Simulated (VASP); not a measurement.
# CoO: G0W0

CoO, P2/c (no. 13), 4 atoms in the cell. HSE06, GW; PAW potentials Co_GW, O_GW (PBE set).

GW scheme: G0W0; Iterations: 1; Orbital cutoff (eV): 500; Response cutoff (eV): 130; Empty bands, in units of the plane waves under the response cutoff: 0.8; Frequency points: 48.

## Input

INCAR.step1:
```
ALGO = Normal ; EDIFF = 1E-5
ENCUT = 500 ; GGA = PE
ISMEAR = 0 ; ISPIN = 2
KPAR = 2 ; LASPH = True
LCHARG = False ; LMAXMIX = 4
LORBIT = 11 ; LREAL = False
LWAVE = True ; MAGMOM = 2 -2 0 0
PREC = Accurate ; SIGMA = 0.05
```

INCAR.step2, as INCAR.step1 but for:
```
- ALGO = Normal
- EDIFF = 1E-5
+ ALGO = All
+ EDIFF = 1E-8
+ HFSCREEN = 0.2
+ ISEARCH = 1
+ ISTART = 1
+ LHFCALC = True
+ NELM = 150
+ PRECFOCK = Fast
```

INCAR.step3, as INCAR.step2 but for:
```
- ALGO = All
- ISEARCH = 1
- NELM = 150
+ ALGO = Exact
+ LOPTICS = True
+ NBANDS = 120
+ NELM = 1
```

INCAR.step4, as INCAR.step3 but for:
```
- ALGO = Exact
- EDIFF = 1E-8
- LOPTICS = True
- LWAVE = True
- NELM = 1
+ ALGO = EVGW0
+ ENCUTGW = 130
+ LWAVE = False
+ NBANDSGW = 23
+ NELMGW = 1
+ NOMEGA = 48
```

KPOINTS:
```
k-points
0
Gamma
  3 2 2
```

POSCAR:
```
CoO
1.0
    3.0811340847      0.0000000000      0.0000000000
    0.0000000000      4.2013857869      0.0000000000
   -2.8777095433      0.0000000000      3.0785743829
Co O
2 2
Direct
    0.0000000000      0.2519510000      0.2500000000
    0.0000000000      0.7480490000      0.7500000000
    0.0000000000      0.2493930000      0.7500000000
    0.0000000000      0.7506070000      0.2500000000
```

Commands (each step's output is kept before the next begins):
```
cat potpaw_PBE.64/Co_GW/POTCAR potpaw_PBE.64/O_GW/POTCAR > POTCAR
cp INCAR.step1 INCAR
mpirun -np 4 vasp_std > vasp.out
cp INCAR.step2 INCAR
mpirun -np 4 vasp_std > vasp.out
cp INCAR.step3 INCAR
mpirun -np 4 vasp_std > vasp.out
cp INCAR.step4 INCAR
mpirun -np 4 vasp_std > vasp.out
```

## Result

- Quasiparticle gap on the mesh (eV): 3.16
- Gap of the starting point on the mesh (eV): 2.77
- Quasiparticle gap at the zone centre (eV): 4.80
- Starting gap at the zone centre (eV): 4.51
- Correction of the gap between the band edges on the mesh (eV): 0.38
- Shift of the valence top (eV): 0.26
- Shift of the conduction bottom (eV): 0.65

Levels near the gap, spin 1:

| k point | band | start (eV) | quasiparticle (eV) |
|---|---|---|---|
| 0 0 0 | 12 | 1.15 | 1.41 |
| 0 0 0 | 13 | 1.20 | 1.45 |
| 0 0 0 | 14 | 1.41 | 1.67 |
| 0 0 0 | 15 | 1.97 | 2.33 |
| 0 0 0 | 16 | 6.48 | 7.13 |
| 0 0 0 | 17 | 7.17 | 8.65 |
| 0 0 0 | 18 | 7.45 | 9.00 |
| 0 0 0 | 19 | 7.69 | 9.22 |
| 0 0.5 0.5 | 12 | 1.69 | 1.98 |
| 0 0.5 0.5 | 13 | 2.43 | 2.79 |
| 0 0.5 0.5 | 14 | 3.42 | 3.70 |
| 0 0.5 0.5 | 15 | 3.71 | 3.97 |
| 0 0.5 0.5 | 16 | 7.72 | 9.19 |
| 0 0.5 0.5 | 17 | 9.50 | 11.01 |
| 0 0.5 0.5 | 18 | 9.84 | 11.32 |
| 0 0.5 0.5 | 19 | 10.39 | 10.73 |

Levels near the gap, spin 2:

| k point | band | start (eV) | quasiparticle (eV) |
|---|---|---|---|
| 0 0 0 | 12 | 1.15 | 1.41 |
| 0 0 0 | 13 | 1.20 | 1.45 |
| 0 0 0 | 14 | 1.41 | 1.67 |
| 0 0 0 | 15 | 1.97 | 2.33 |
| 0 0 0 | 16 | 6.48 | 7.13 |
| 0 0 0 | 17 | 7.17 | 8.65 |
| 0 0 0 | 18 | 7.45 | 9.00 |
| 0 0 0 | 19 | 7.69 | 9.22 |
| 0 0.5 0.5 | 12 | 1.69 | 1.98 |
| 0 0.5 0.5 | 13 | 2.43 | 2.79 |
| 0 0.5 0.5 | 14 | 3.42 | 3.70 |
| 0 0.5 0.5 | 15 | 3.71 | 3.97 |
| 0 0.5 0.5 | 16 | 7.72 | 9.19 |
| 0 0.5 0.5 | 17 | 9.50 | 11.01 |
| 0 0.5 0.5 | 18 | 9.84 | 11.32 |
| 0 0.5 0.5 | 19 | 10.39 | 10.73 |

Limits: the gaps are those between levels on the mesh, so a band edge that lies off it isn't seen; an odd mesh misses the points of the zone boundary, where band edges often lie.

VASP 6.6.1 took 763 s on 4 cores (Intel Xeon 6975P-C (Granite Rapids)), a shared host.
